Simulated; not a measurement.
**H3OF at a changed volume — O-17 NMR of the central transition**

Cell: a computed structure from the Materials Project (it need not be an observed phase), relaxed with PBE at fixed cell and then changed (volume scaled by 1.06).

Space group Pnma (No. 62); a = 6.0077, b = 4.2530, c = 6.2223 Å.

```csv
site,Wyckoff,site symmetry,x,y,z
H1,4c,.m.,0.8022,0.2500,0.5411
H5,8d,1,0.1013,0.5458,0.2409
O,4c,.m.,0.5775,0.7500,0.1652
F,4c,.m.,0.6344,0.2500,0.3734
```

One atom of each set is listed.

Computed with an electronic-structure code: DFT, PBE, plane waves and PAW, scalar-relativistic, 420 eV cutoff, Γ-centred 4×5×4 k-points, Fermi–Dirac smearing 0.02 eV.

O-17 has I = 5/2 and Q = -25.58 mb (Pyykkö 2018); at 28.2 T its Larmor frequency is ν₀ = 162.8 MHz. Only the quadrupole interaction is simulated: positions count from each site's isotropic chemical shift, and J coupling is left out, as are shift anisotropy and dipolar coupling, which fast spinning averages.

Simulated pattern of one O site (fast magic-angle spinning, Gaussian broadening 0.2 kHz):

offset (kHz), height and a bar:
```
   -5.184          0 
   -4.978          3 #
   -4.771          5 ##
   -4.564          6 ##
   -4.358          6 ##
   -4.151          6 ##
   -3.945          6 ##
   -3.738          7 ##
   -3.531          7 ##
   -3.325         14 ####
   -3.118         71 #####################
   -2.911         66 ####################
   -2.705         48 ##############
   -2.498         42 #############
   -2.292         40 ############
   -2.085         39 ############
   -1.878         40 ############
   -1.672         41 ############
   -1.465         44 #############
   -1.258         50 ###############
   -1.052         63 ###################
   -0.845        100 ##############################
   -0.639         51 ###############
   -0.432          1
```

(1) Which |C_Q| and η does the pattern imply?

Results:

(1) The pattern spans 4.34 kHz before broadening and its centre of gravity is at -2.00 kHz, which fixes P_Q; the places of the horns and steps fix η. That gives P_Q = 7.37 MHz, |C_Q| = 7.37 MHz and η = 0.03. The sign of C_Q can't be read from the pattern.

At O V_zz stands upright on the plane through its three neighbours (within 1°).

The atoms aren't relaxed in the changed cell (largest force 0.6 eV/Å).

Timing: the run behind this (20 atoms in its input) needed 7.7 s on one thread of Intel Xeon 6975P-C (Granite Rapids). Command: `dft run input.yaml --threads 1 --pin off --max-ram 2560MiB --backend cpu --events-out ev --progress --plain --runs-dir out`. The host was shared, and the program was a development build.
